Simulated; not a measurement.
# Computed properties of PtSeTe (Janus 1T monolayer)

All numbers come from a PAW code. Non-magnetic throughout. Whether this structure exists isn't addressed.

Structure: PtSeTe as a Janus 1T monolayer, at its r2SCAN minimum. The sheet's in-plane cell has a = 3.850 Å, b = 3.850 Å (γ = 120.0°), and its outermost atoms lie 2.71 Å apart along the normal. Pt has 3 Se at 2.58 Å and 3 Te at 2.63 Å; Se has 3 Pt at 2.58 Å; Te has 3 Pt at 2.63 Å.

```yaml
crystal:
  lattice:
    - [3.85020, 0.00000, 0.00000]
    - [-1.92510, 3.33437, 0.00000]
    - [0.00000, 0.00000, 30.29433]
  atoms:
    - { symbol: Pt, position: [0.00000, 0.00000, 0.29829] }
    - { symbol: Se, position: [0.33333, 0.66667, 0.34127] }
    - { symbol: Te, position: [0.66667, 0.33333, 0.25170] }
```
Two periodic directions, a and b.

Relaxed lattice by functional, symmetry kept:
```json
{"functional": "PBE", "k mesh": "6×6×1", "a (Å)": "3.897", "thickness (Å)": "2.69"}
{"functional": "r2SCAN", "k mesh": "12×12×1", "a (Å)": "3.850", "thickness (Å)": "2.71"}
{"functional": "PBEsol", "k mesh": "12×12×1", "a (Å)": "3.841", "thickness (Å)": "2.67"}
{"functional": "LDA", "k mesh": "12×12×1", "a (Å)": "3.811", "thickness (Å)": "2.66"}
{"functional": "HSE06", "k mesh": "6×6×1", "a (Å)": "3.839", "thickness (Å)": "2.68"}
```

Band edges at fixed r2SCAN geometry:
```csv
level,k mesh,gap (eV),kind,edges,least direct gap (eV)
LDA,12×12×1,0.96,indirect,Γ → K–Γ (0.19),1.24
PBE,12×12×1,1.00,indirect,Γ → K–Γ (0.20),1.30
PBE+SOC,12×12×1,0.71,indirect,Γ → K–Γ (0.19),1.12
r2SCAN,12×12×1,1.16,indirect,Γ → K–Γ (0.19),1.49
r2SCANh,6×6×1,1.57,indirect,Γ → K–Γ (0.19),1.91
HSE06,6×6×1,1.48,indirect,Γ → K–Γ (0.19),1.83
HSE06+SOC,6×6×1,1.17,indirect,Γ → K–Γ (0.19),1.65
PBE0,6×6×1,2.12,indirect,Γ → K–Γ (0.19),2.43
```
PBE, PBE+SOC, HSE06+SOC: smearing of 0.02 eV; the others have fixed occupations.
Wave cutoffs: 420 eV, 500 eV (r2SCAN, r2SCANh).
Points off the special ones are mesh points or PBE's searched band edges, reused at the other levels. Set aside, since their points miss a band edge that the other levels read or their mesh is too coarse: LC-ωPBE.

With HSE06 the valence top lies at Γ and the conduction bottom at K–Γ (0.19 of the way from K), 1.48 eV higher; the smallest vertical gap, at Γ–M (0.40 of the way from Γ), is 1.83 eV. Spin-orbit coupling changes the PBE gap by -0.30 eV, to 0.71 eV. Spin-orbit coupling changes the HSE06 gap by -0.31 eV, to 1.17 eV.

r2SCAN covers 33 % of the step from PBE to HSE06. For gaps to 0.1 eV, spin-orbit coupling (up to 0.31 eV here) has to be included. All these functionals give a gap of the same kind, indirect.

Only the levels marked +SOC include spin-orbit coupling.

The meshes of the hybrids are coarse, so their gaps aren't converged to the digits shown.

Time and hardware: 13 timed runs behind this (inputs of 3 atoms) needed 5.7 s to 2 min of wall time each (median 13 s), on 2 threads of AMD EPYC 7R13 (Zen 3), plus one NVIDIA H100 GPU for 10 of the runs. For example: PBE relaxation, 6.2 s on one NVIDIA H100 GPU, with 2 threads; PBEsol relaxation, 9.3 s on one NVIDIA H100 GPU, with 2 threads; r2SCAN relaxation, 13 s on one NVIDIA H100 GPU, with 2 threads; r2SCAN single point, 23 s on 2 threads; PBE0 single point, 37 s on one NVIDIA H100 GPU, with 2 threads; HSE06 relaxation, 2 min on one NVIDIA H100 GPU, with 2 threads. This isn't a like-for-like benchmark. The hosts were shared, and the program was a development build.
